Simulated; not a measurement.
# Relaxing zirconium (diamond)

All numbers below come from an electronic-structure code, DFT, PBEsol, plane waves (420 eV) with PAW, scalar-relativistic. (PAW data from PBE, frozen cores regenerated.)

k-point mesh 9×9×9, Fermi-Dirac smearing 0.1 eV, no spin polarisation. Cell and atoms relax.

Starting structure:

```yaml
crystal:
  lattice:
    - [0.0, 3.1558057739, 3.1558057739]
    - [3.1558057739, 0.0, 3.1558057739]
    - [3.1558057739, 3.1558057739, 0.0]
  atoms:
    - { symbol: Zr, position: [0.125, 0.125, 0.125] }
    - { symbol: Zr, position: [0.875, 0.875, 0.875] }
hamiltonian:
  xc: pbesol
  pseudopotentials:
    kind: paw
    paw:
      Zr: "pseudopotentials/Zr.paw"
basis:
  ecutwfc: 420
  fft_grid_basis: typed
kpoints:
  mp_grid: { grid: [9, 9, 9], shift: [0, 0, 0] }
magnetization:
  spin_polarized: false
scf:
  occupations: { method: fermi_dirac, width: 0.1 }
relax:
  max_steps: 60
  f_tol: 0.01
  cell: {}
```

The pressure at the start is -2.7 GPa. By how much does the volume change?

From 31.43 to 29.00 Å³ per atom, -7.7 %. The final cell has a = 6.145 Å.

How much energy does the relaxation gain?

21.9 meV per atom.

Run time: the PBEsol relaxation behind this (2 atoms in its input) took 3.7 s of wall time on 2 threads of Arm Neoverse V1. The host was shared, and the program was a development build.
